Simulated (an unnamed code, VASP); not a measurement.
**SnGe in VASP and in the unnamed code**

Contents of INCAR:

```
PREC = Accurate
ENCUT = 520
EDIFF = 1E-6
ISMEAR = -1
SIGMA = 0.15
LREAL = F
LASPH = T
NELM = 100
ALGO = Normal
ISIF = 2
LWAVE = F
LCHARG = T
GGA = PE
LELF = T
LVHAR = T
NBANDS = 21
```

Contents of KPOINTS:

```
Automatic mesh
0
Gamma
  12 12 12
```

File POSCAR:

```
SnGe
1.0
    3.6073000000      0.0000000000      0.0000000000
    0.0000000000      3.6073000000      0.0000000000
    0.0000000000      0.0000000000      3.6073000000
Sn Ge
1 1
Direct
    0.0000000000      0.0000000000      0.0000000000
    0.5000000000      0.5000000000      0.5000000000
```

Input for the unnamed code:

```yaml
crystal:
  lattice:
    - [3.6073, 0.0, 0.0]
    - [0.0, 3.6073, 0.0]
    - [0.0, 0.0, 3.6073]
  atoms:
    - { symbol: Sn, position: [0.0, 0.0, 0.0] }
    - { symbol: Ge, position: [0.5, 0.5, 0.5] }
basis:
  ecutwfc: 420
kpoints:
  mp_grid: { grid: [12, 12, 12] }
hamiltonian:
  xc: pbe
scf:
  occupations: { method: fermi_dirac, width: 0.15 }
output:
  forces: true
  stress: true
  eigenvalues: true
```

Alike in both runs: task single point; functional PBE; k mesh 12 × 12 × 12; occupations fermi-dirac, width 0.15 eV; no spin polarisation.

|  | VASP | unnamed code |
| --- | --- | --- |
| version | VASP 6.6.1 | unnamed code |
| potentials or method | VASP PAW PBE potentials, release 64 (Sn_d, Ge_d) | scalar-relativistic, plane waves, PAW |
| plane-wave cutoff (eV) | 520 | 420 |
| valence electrons in the cell | 28 | 28 |

The unnamed code gave:

* gap on the k mesh at the Fermi level (eV): none
* pressure (GPa): -0.3

Which values does VASP return?

gap on the k mesh at the Fermi level (eV): none; pressure (GPa): -0.4.

A gap of «none» marks a metal or a gap that the smearing closes.

Time and hardware:

|  | VASP | unnamed code |
| --- | --- | --- |
| wall time | not given | 9.9 s |
| run on | 1 core | 1 thread |
| processor | Intel Xeon 6975P-C (Granite Rapids) | Arm Neoverse N1 |
| launch command | `mpirun -np 1 vasp_std > vasp.out` | `dft run input.yaml --threads 1 --pin off --max-ram 1228MiB --backend cpu --events-out ev --progress --plain --runs-dir out` |

Each time is that of a single run on a shared host, so it is rough. A time includes anything else that the run computed. The unnamed code was a development build.
